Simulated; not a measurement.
# A defect in a wire: W wire along [111], 2 atoms a period, Zn in place of one W

What does the defect do to the conductance?

Program: an electronic-structure code. Level of theory: DFT PBE, plane waves, PAW; relaxation of a wire's period, in the first sound run; inputs show where later runs differ. Results are calculated unless marked as measured.

## (1) The structure

The cell holds 2 atoms: 2 W. Cell: a = 9.042 Å, b = 8.094 Å, c = 2.745 Å, α = 90.0°, β = 90.0°, γ = 90.0°. Vacuum lies along a and b. The structure's axis is c.

## (2) Relaxation of atoms and period

Band widths follow the bond lengths, so the wire is relaxed first. The atoms and the third cell vector are free; the box across stays fixed as vacuum. A Fermi-Dirac smearing is set since the result may be a metal. The pressure printed is a third of the stress's trace over the whole box, vacuum included; only the stress along the axis is relaxed.

File input.yaml:

```yaml
crystal:
  lattice:
    - [9.042, 0.0, 0.0]
    - [0.0, 8.094, 0.0]
    - [0.0, 0.0, 2.74530053]
  atoms:
    - { symbol: W, position: [0.376023004, 0.420064245, 0.0] }
    - { symbol: W, position: [0.62392485, 0.579953926, 0.666666667] }
kpoints:
  mp_grid: { grid: [1, 1, 30] }
scf:
  occupations: { method: fermi_dirac, width: 0.05 }
hamiltonian:
  xc: pbe
relax:
  cell: { fix: [a, b, alpha, beta, gamma] }
  max_steps: 60
```

The run is started by

```sh
$ dft run input.yaml --threads 8 --pin off --max-ram 16384MiB --backend cpu --events-out ev --progress --plain --runs-dir out
```

Numbers of over 12 decimals in the logs are rounded to 6 here.

Log:

```text
Engine: dft, aarch64-unknown-linux-gnu
Pseudopotentials: kind: paw
Pseudopotential: W, paw, valence charge 14, recommended cutoff 420 eV (normal), W.paw
Functional definition: PBE
  parameter kappa = 0.804
  parameter beta = 0.066725
  exchange = pbe_x(kappa = kappa, mu = beta*pi^2/3)
  correlation = pbe_c(beta = beta)
Crystal: 2 atoms, lattice volume = 200.917 Å³
Basis set: ecut = 420 eV, 3973 PW (Γ), exchange–correlation on 128×120×40 points (8 copies of the dense FFT grid, shifted against one another)
Bands: 18, of which v1, the nominal top of the filled ones, is band 14 counted from 1 (13 counted from 0)
Symmetry: 2 space group operations
Space group: P-1 (ITA 2), of the structure as read, at distance tolerance 5.9e-5 Å
k-points: 16 of 30
Non-local potential: W, projectors of the file, l = 0: 3, l = 1: 2, l = 2: 2, l = 3: 1
PAW form: soft (Blöchl's): semilocal exchange-correlation on the pseudo side does not see the compensation charge
PAW one-centre angular grid: W, 590 points (default); XC on 64 Gauss nodes
Initial density: superposition of atomic densities (neutral atoms: chi_scale 0, normalization atom), corrected by the library's trained network
Initial wavefunctions: pseudopotential atomic-orbital guess
Functional: x = pbe(κ = 0.804, μ = 0.219515), c = pbe(β = 0.066725)
SCF iter   1: F=—  HF=-20760.163559 eV  |F-HF|=—  |Δ(HF+E_count)|=         —  Δρ=5.02e-3  dr2=3.14e-2  ethr=1.77e-3  ⟨swp⟩=5.2  Hψ=1323  notcnv=0
preconditioner: auto → LDOS  [metal: Δε(μ)=0.071 eV  Ē_g=2.375 eV  σ=0.050 eV  W_gap=0.31  n_scr=20 (ndim 8)  ℏωp=9.1 eV  f_vac=0.570  D(μ)=6.26/eV (n_scr^D=34)  β→1.0]
SCF iter   2: F=—  HF=-20760.167970 eV  |F-HF|=—  |Δ(HF+E_count)|=   4.41e-3  Δρ=2.15e-3  dr2=7.43e-3  ethr=1.12e-4  ⟨swp⟩=3.0  Hψ=704  notcnv=0
SCF iter   3: F=—  HF=-20760.166373 eV  |F-HF|=—  |Δ(HF+E_count)|=   1.60e-3  Δρ=5.32e-4  dr2=9.94e-4  ethr=2.65e-5  ⟨swp⟩=3.0  Hψ=586  notcnv=0
SCF iter   4: F=—  HF=-20760.166253 eV  |F-HF|=—  |Δ(HF+E_count)|=   1.20e-4  Δρ=1.92e-4  dr2=1.33e-4  ethr=3.55e-6  ⟨swp⟩=2.2  Hψ=400  notcnv=0
SCF iter   5: F=—  HF=-20760.166252 eV  |F-HF|=—  |Δ(HF+E_count)|=   1.42e-6  Δρ=7.53e-5  dr2=3.68e-5  ethr=4.76e-7  ⟨swp⟩=2.5  Hψ=488  notcnv=0
SCF iter   6: F=—  HF=-20760.166307 eV  |F-HF|=—  |Δ(HF+E_count)|=   5.45e-5  Δρ=1.21e-5  dr2=4.87e-7  ethr=1.32e-7  ⟨swp⟩=2.0  Hψ=386  notcnv=0
SCF iter   7: F=-20760.166307 eV  HF=-20760.166307 eV  |F-HF|=2.80e-8  |Δ(HF+E_count)|=   4.04e-7  Δρ=5.07e-6  dr2=6.74e-8  ethr=3.57e-10  ⟨swp⟩=5.0  Hψ=1140  notcnv=0
SCF 1 converged in 7 iterations: F = -20760.166307 eV  dr2 = 6.74e-8
  greatest PAW one-centre occupation: 1.000 electrons in one spin orbital (limit 2), on the W atom at site 1 (counted from 0), in its partial waves of l = 0
relax step   1: F+E_penalty+E_count = -20760.16630696 eV  Δ(F+E_penalty+E_count) = +0.000e0 eV  max|allowed force component| = 3.462e0 eV/Å  Δτ_max = 0.0000 Å  P = -6.328 GPa  Ω = 200.917 Å³  fix = [a, b, alpha, beta, gamma]  reactions: a -6.016, b -2.193 GPa; alpha -0.279, beta -0.485, gamma +3.581 GPa/rad  (7 SCF iters, dr2 threshold 1.00e-7 eV, accepted)
Crystal: 2 atoms, lattice volume = 196.524 Å³
Basis set: ecut = 420 eV, 3897 PW (Γ), exchange–correlation on 128×120×40 points (8 copies of the dense FFT grid, shifted against one another)
Initial density: handed on by an earlier stage of this run
Initial wavefunctions: those handed on with the density
iter 1 solved again at ethr=2.51e-3 eV; its pass at ethr=3.10e-3 eV (dr2=7.02e-1 eV) is discarded
SCF iter   1: F=—  HF=-20761.837026 eV  |F-HF|=—  |Δ(HF+E_count)|=         —  Δρ=1.39e-2  dr2=7.15e-1  ethr=2.51e-3  ⟨swp⟩=1.1  Hψ=2153  notcnv=0
preconditioner: auto → LDOS  [metal: Δε(μ)=0.015 eV  Ē_g=3.218 eV  σ=0.050 eV  W_gap=0.07  n_scr=20 (ndim 8)  ℏωp=9.2 eV  f_vac=0.596  D(μ)=5.22/eV (n_scr^D=26)  β→1.0]
SCF iter   2: F=—  HF=-20761.843154 eV  |F-HF|=—  |Δ(HF+E_count)|=   6.13e-3  Δρ=1.14e-2  dr2=7.78e-1  ethr=2.51e-3  ⟨swp⟩=4.0  Hψ=766  notcnv=0
SCF iter   3: F=—  HF=-20761.673370 eV  |F-HF|=—  |Δ(HF+E_count)|=   1.70e-1  Δρ=1.76e-3  dr2=1.28e-2  ethr=2.51e-3  ⟨swp⟩=2.1  Hψ=566  notcnv=0
SCF iter   4: F=—  HF=-20761.672676 eV  |F-HF|=—  |Δ(HF+E_count)|=   6.94e-4  Δρ=4.48e-4  dr2=5.89e-4  ethr=4.57e-5  ⟨swp⟩=2.0  Hψ=465  notcnv=0
SCF iter   5: F=—  HF=-20761.672955 eV  |F-HF|=—  |Δ(HF+E_count)|=   2.79e-4  Δρ=1.39e-4  dr2=4.12e-5  ethr=2.10e-6  ⟨swp⟩=2.0  Hψ=385  notcnv=0
SCF iter   6: F=—  HF=-20761.673042 eV  |F-HF|=—  |Δ(HF+E_count)|=   8.65e-5  Δρ=3.92e-5  dr2=6.23e-6  ethr=1.47e-7  ⟨swp⟩=2.3  Hψ=434  notcnv=0
SCF iter   7: F=—  HF=-20761.673043 eV  |F-HF|=—  |Δ(HF+E_count)|=   6.80e-7  Δρ=1.26e-5  dr2=5.82e-7  ethr=2.23e-8  ⟨swp⟩=2.1  Hψ=393  notcnv=0
SCF iter   8: F=-20761.673043 eV  HF=-20761.673043 eV  |F-HF|=4.41e-8  |Δ(HF+E_count)|=   1.53e-7  Δρ=4.89e-6  dr2=1.00e-7  ethr=7.14e-10  ⟨swp⟩=5.8  Hψ=1118  notcnv=0
SCF 2 converged in 8 iterations: F = -20761.673043 eV  dr2 = 1.00e-7
relax step   2: F+E_penalty+E_count = -20761.67304265 eV  Δ(F+E_penalty+E_count) = -1.507e0 eV  max|allowed force component| = 1.665e0 eV/Å  Δτ_max = 0.1950 Å  P = -2.652 GPa  Ω = 196.524 Å³  energy of the carried Pulay correction = +2.154e-4 eV  fix = [a, b, alpha, beta, gamma]  reactions: a -2.438, b -0.999 GPa; alpha -0.213, beta -0.365, gamma +1.514 GPa/rad  (8 SCF iters, dr2 threshold 2.00e-7 eV, accepted)
Crystal: 2 atoms, lattice volume = 194.800 Å³
Basis set: ecut = 420 eV, 3825 PW (Γ), exchange–correlation on 128×120×40 points (8 copies of the dense FFT grid, shifted against one another)
iter 1 solved again at ethr=2.94e-3 eV; its pass at ethr=3.10e-3 eV (dr2=8.24e-1 eV) is discarded
SCF iter   1: F=—  HF=-20761.096668 eV  |F-HF|=—  |Δ(HF+E_count)|=         —  Δρ=1.87e-2  dr2=8.41e-1  ethr=2.94e-3  ⟨swp⟩=1.0  Hψ=2208  notcnv=0
preconditioner: auto → LDOS  [insulator: Δε(μ)=0.154 eV  Ē_g=4.436 eV  σ=0.050 eV  W_gap=0.52  n_scr=20 (ndim 8)  ℏωp=9.2 eV  f_vac=0.620  D(μ)=1.22/eV (n_scr^D=8)  ε∞_Penn≈5.3  β→1.0]
SCF iter   2: F=—  HF=-20761.114401 eV  |F-HF|=—  |Δ(HF+E_count)|=   1.77e-2  Δρ=1.39e-2  dr2=9.57e-1  ethr=2.94e-3  ⟨swp⟩=3.6  Hψ=741  notcnv=0
SCF iter   3: F=—  HF=-20760.876659 eV  |F-HF|=—  |Δ(HF+E_count)|=   2.38e-1  Δρ=2.33e-3  dr2=1.64e-2  ethr=2.94e-3  ⟨swp⟩=3.0  Hψ=597  notcnv=0
SCF iter   4: F=—  HF=-20760.875158 eV  |F-HF|=—  |Δ(HF+E_count)|=   1.50e-3  Δρ=6.06e-4  dr2=8.45e-4  ethr=5.85e-5  ⟨swp⟩=2.3  Hψ=536  notcnv=0
SCF iter   5: F=—  HF=-20760.875546 eV  |F-HF|=—  |Δ(HF+E_count)|=   3.88e-4  Δρ=1.49e-4  dr2=3.98e-5  ethr=3.02e-6  ⟨swp⟩=2.2  Hψ=410  notcnv=0
SCF iter   6: F=—  HF=-20760.875669 eV  |F-HF|=—  |Δ(HF+E_count)|=   1.23e-4  Δρ=3.44e-5  dr2=2.21e-6  ethr=1.42e-7  ⟨swp⟩=2.6  Hψ=488  notcnv=0
SCF iter   7: F=-20760.875670 eV  HF=-20760.875670 eV  |F-HF|=6.62e-8  |Δ(HF+E_count)|=   1.34e-6  Δρ=7.22e-6  dr2=1.03e-7  ethr=7.14e-10  ⟨swp⟩=6.1  Hψ=1200  notcnv=0
SCF 3 converged in 7 iterations: F = -20760.875670 eV  dr2 = 1.03e-7
  greatest PAW one-centre occupation: 0.999 electrons in one spin orbital (limit 2), on the W atom at site 1 (counted from 0), in its partial waves of l = 0
relax step   3: F+E_penalty+E_count = -20760.87567025 eV  Δ(F+E_penalty+E_count) = +7.974e-1 eV  max|allowed force component| = 7.173e0 eV/Å  Δτ_max = 0.1972 Å  P = +6.834 GPa  Ω = 194.800 Å³  energy of the carried Pulay correction = +3.022e-4 eV  fix = [a, b, alpha, beta, gamma]  (7 SCF iters, dr2 threshold 2.00e-7 eV, rejected (line search))
[...]
relax step   4: F+E_penalty+E_count = -20761.83715419 eV  Δ(F+E_penalty+E_count) = -1.641e-1 eV  max|allowed force component| = 3.855e-1 eV/Å  Δτ_max = 0.0343 Å  P = -0.739 GPa  Ω = 191.572 Å³  energy of the carried Pulay correction = +4.681e-4 eV  fix = [a, b, alpha, beta, gamma]  reactions: a -0.450, b -0.332 GPa; alpha +0.105, beta +0.181, gamma +0.379 GPa/rad  (12 SCF iters, accepted)
[...]
relax step   5: F+E_penalty+E_count = -20761.85362476 eV  Δ(F+E_penalty+E_count) = -1.647e-2 eV  max|allowed force component| = 2.015e-1 eV/Å  Δτ_max = 0.0363 Å  P = +0.154 GPa  Ω = 189.640 Å³  energy of the carried Pulay correction = +5.697e-4 eV  fix = [a, b, alpha, beta, gamma]  reactions: a +0.439, b -0.013 GPa; alpha -0.012, beta -0.015, gamma -0.160 GPa/rad  (6 SCF iters, dr2 threshold 2.00e-7 eV, accepted)
[...]
relax step   6: F+E_penalty+E_count = -20761.85612859 eV  Δ(F+E_penalty+E_count) = -2.504e-3 eV  max|allowed force component| = 8.795e-2 eV/Å  Δτ_max = 0.0109 Å  P = +0.006 GPa  Ω = 189.294 Å³  energy of the carried Pulay correction = +5.880e-4 eV  fix = [a, b, alpha, beta, gamma]  reactions: a +0.270, b -0.073 GPa; alpha +0.031, beta +0.056, gamma -0.055 GPa/rad  (6 SCF iters, dr2 threshold 2.00e-7 eV, accepted)
[...]
relax step   7: F+E_penalty+E_count = -20761.85835461 eV  Δ(F+E_penalty+E_count) = -2.226e-3 eV  max|allowed force component| = 5.416e-2 eV/Å  Δτ_max = 0.0113 Å  P = -0.062 GPa  Ω = 188.193 Å³  energy of the carried Pulay correction = +6.468e-4 eV  fix = [a, b, alpha, beta, gamma]  reactions: a +0.123, b -0.126 GPa; alpha +0.045, beta +0.079, gamma +0.036 GPa/rad  (6 SCF iters, dr2 threshold 2.00e-7 eV, accepted)
[...]
relax step   8: F+E_penalty+E_count = -20761.85969455 eV  Δ(F+E_penalty+E_count) = -1.340e-3 eV  max|allowed force component| = 3.639e-2 eV/Å  Δτ_max = 0.0462 Å  P = -0.046 GPa  Ω = 187.147 Å³  energy of the carried Pulay correction = +7.033e-4 eV  fix = [a, b, alpha, beta, gamma]  reactions: a +0.065, b -0.139 GPa; alpha -0.044, beta -0.062, gamma +0.067 GPa/rad  (7 SCF iters, dr2 threshold 1.83e-7 eV, accepted)
[...]
relax step   9: F+E_penalty+E_count = -20761.85998834 eV  Δ(F+E_penalty+E_count) = -2.938e-4 eV  max|allowed force component| = 7.609e-3 eV/Å  Δτ_max = 0.0378 Å  P = +0.002 GPa  Ω = 187.204 Å³  energy of the carried Pulay correction = +7.002e-4 eV  fix = [a, b, alpha, beta, gamma]  reactions: a +0.100, b -0.112 GPa; alpha +0.000, beta +0.005, gamma +0.044 GPa/rad  (7 SCF iters, dr2 threshold 8.28e-8 eV, accepted)
Basis set: ecut = 420 eV, 3665 PW (Γ), exchange–correlation on 128×120×36 points (8 copies of the dense FFT grid, shifted against one another)
Initial wavefunctions: pseudopotential atomic-orbital guess (no wavefunctions were taken with the density)
iter 1 solved again at ethr=1.94e-7 eV; its pass at ethr=3.10e-3 eV (dr2=5.44e-5 eV) is discarded
SCF iter   1: F=—  HF=-20761.859308 eV  |F-HF|=—  |Δ(HF+E_count)|=         —  Δρ=8.02e-5  dr2=1.66e-6  ethr=1.94e-7  ⟨swp⟩=4.0  Hψ=2341  notcnv=0
preconditioner: auto → LDOS  [metal: Δε(μ)=0.018 eV  Ē_g=3.378 eV  σ=0.050 eV  W_gap=0.09  n_scr=20 (ndim 8)  ℏωp=9.4 eV  f_vac=0.599  D(μ)=4.72/eV (n_scr^D=26)  β→1.0]
SCF iter   2: F=—  HF=-20761.859292 eV  |F-HF|=—  |Δ(HF+E_count)|=   1.59e-5  Δρ=8.85e-6  dr2=7.41e-8  ethr=5.92e-9  ⟨swp⟩=2.0  Hψ=512  notcnv=0
SCF iter   3: F=—  HF=-20761.859292 eV  |F-HF|=—  |Δ(HF+E_count)|=   2.55e-8  Δρ=3.10e-6  dr2=2.13e-8  ethr=2.65e-10  ⟨swp⟩=2.0  Hψ=522  notcnv=0
SCF iter   4: F=—  HF=-20761.859292 eV  |F-HF|=—  |Δ(HF+E_count)|=   6.29e-9  Δρ=5.80e-7  dr2=7.61e-10  ethr=7.60e-11  ⟨swp⟩=2.5  Hψ=483  notcnv=0
SCF iter   5: F=—  HF=-20761.859292 eV  |F-HF|=—  |Δ(HF+E_count)|=  1.27e-10  Δρ=2.30e-7  dr2=3.41e-10  ethr=2.72e-12  ⟨swp⟩=2.4  Hψ=564  notcnv=0
SCF iter   6: F=—  HF=-20761.859292 eV  |F-HF|=—  |Δ(HF+E_count)|=  7.28e-11  Δρ=7.32e-8  dr2=2.23e-11  ethr=1.22e-12  ⟨swp⟩=2.1  Hψ=383  notcnv=0
SCF iter   7: F=-20761.859292 eV  HF=-20761.859292 eV  |F-HF|=0.00e0  |Δ(HF+E_count)|=  7.28e-12  Δρ=2.50e-8  dr2=3.11e-12  ethr=1.00e-12  ⟨swp⟩=6.8  Hψ=1288  notcnv=0
SCF 10 converged in 7 iterations: F = -20761.859292 eV  dr2 = 3.11e-12
relax step  10: F+E_penalty+E_count = -20761.85929180 eV  Δ(F+E_penalty+E_count) = +6.965e-4 eV  max|allowed force component| = 7.634e-3 eV/Å  Δτ_max = 0.0000 Å  P = +0.003 GPa  Ω = 187.204 Å³  fix = [a, b, alpha, beta, gamma]  reactions: a +0.101, b -0.111 GPa; alpha +0.000, beta +0.005, gamma +0.044 GPa/rad  stress off target by 1.83e-2 GPa on what of the cell is left free  SCF on the basis re-selected at this cell (its energy is not comparable with the rows above)  (7 SCF iters)
basis re-selected at this cell: Δ(F+E_penalty+E_count) = +6.965e-4 eV, ΔP = +0.000 GPa vs the last step (what re-selecting the basis moved, of the pressure what is left beyond the Pulay correction that the steps carried, after the strain that the cell walked since its last selection, with what the two solves' SCF thresholds leave and, on support functions, any second-order correction that the steps lacked; it is no measure of the basis error at this ecutwfc). The dense FFT grid was sized anew with the basis: this SCF ran on 64×60×18 points, the steps before it on 64×60×20, so part of this shift can come from that change (see relax.cell in the input reference). [rest of the remark cut]
SCF converged after 7 iterations
Free energy (F): -20761.859292 eV
Harris-Foulkes:  -20761.859292 eV  (|F-HF|=0.00e0)
Internal energy: -20761.821425 eV  (E = F + TS)
E sigma→0 (E₀):  -20761.840358 eV
Entropy (-TS):   -0.037867 eV (-18.934 meV/atom)
Fermi energy:    0.482209 eV
--- Per-component energies (eV) ---
  E_band       = -769.938831
  E_kinetic    = 891.863875
  E_local      = -6838.518659  (includes V_loc(G=0)·N_el)
  E_nonlocal   = 10.563724
  E_hartree    = 2942.012073
  E_xc         = -525.686377
  E_vxc        = -466.696953  (∫ρ·V_xc dr)
  E_paw        = -17126.568141  (= ΣΔE_a)
  E_vpaw       = -251.174698  (= ΣTr[D̂ρ^β])
  E_aug_tail   = -0.000122  (compensation charges beyond the density's cutoff)
  E_ewald      = -115.487798
  E_smearing   = -0.037867  (= −TS)
  E_closure    = -0.000000  (closes the sum)
  Σ components = -20761.859292   (vs F -20761.859292, Δ=0.00e0)
--- Forces (eV/Å), atoms counted from 1 ---
  atom   1  W      0.00086372     0.00231166     0.00763364
  atom   2  W     -0.00086372    -0.00231166    -0.00763364
  max |Σ_I F_I| component: 0.00e0 eV/Å
--- Stress (GPa, compression-positive) ---
        0.100894      -0.043788      -0.005066
       -0.043788      -0.110981      -0.000236
       -0.005066      -0.000236       0.018295
  P = ⅓ Tr σ = 0.0027 GPa (0.027 kbar)
--- Relaxed structure (9 steps of the walk, 8 accepted, 1 SCFs on fresh bases) ---
  F+E_penalty+E_count = -20761.85929180 eV   max|allowed force component| = 7.634e-3 eV/Å   (the final SCF, on the basis selected at the relaxed cell)
  cell:  # Å, volume = 187.2038 Å³
    - [9.042, 0, 0]
    - [0, 8.094, 0]
    - [0, 0, 2.557920]
  atoms:
    - { symbol: W, position: [0.403004, 0.422961, 0.00362095] }
    - { symbol: W, position: [0.596944, 0.577057, 0.663046] }
```

Elapsed: 4.7 s, on 8 threads of Arm Neoverse V2, shared host; peak memory 0.53 GiB.

Relaxation path:

```tsv
step	energy less that of the first step (eV)	largest force component (eV/Å)	pressure (GPa)	volume (Å³)
1	0.0000	3.4616	-6.33	200.92
2	-1.5067	1.6647	-2.65	196.52
3	-0.7094	7.1728	6.83	194.80
4	-1.6708	0.3855	-0.74	191.57
5	-1.6873	0.2015	0.15	189.64
6	-1.6898	0.0879	0.01	189.29
7	-1.6920	0.0542	-0.06	188.19
8	-1.6934	0.0364	-0.05	187.15
9	-1.6937	0.0076	0.00	187.20
10*	-1.6930	0.0076	0.00	187.20
```

Relaxation steps marked * repeat the geometry before them on a plane-wave basis chosen anew for their cell, so energy and pressure can jump there. Relaxation step 3 was tried and not accepted.

Forces are held to the 2 operations that the run works with; a distortion that breaks them can't arise in this run.

```tsv
cell as run	before	after	change
c (Å)	2.745	2.558	-6.8 %
```

The atoms that moved most (Å, along periodic axes as changes of fractional coordinates times the final cell, across vacuum about the mean position):

```tsv
atom	dx	dy	dz	length
W1	0.244	0.023	0.009	0.245
W2	-0.244	-0.023	-0.009	0.245
```

The relaxed structure:

```xyz
2
Lattice="9.0420 0.0000 0.0000 0.0000 8.0940 0.0000 0.0000 0.0000 2.5579" Properties=species:S:1:pos:R:3
W     3.6440    3.4234    0.0093
W     5.3976    4.6707    1.6960
```

This step gave:

```yaml
energy_at_zero_smearing: -20761.8404 eV
cell_length_along_the_wire: 2.558 Å
```

The cell's length comes to 2.558 Å with spin left out.

[end of part 1 of 3]

[Logs are printed without paths, hosts, clocks, repeated set-up lines and the standing remarks that a program may print on its own settings, such as how far it seeks lower states.]

[Hosts, paths, dates, database ids (printed as entryN), source tags and the programs' standing remarks are cut or masked in the printed files.]
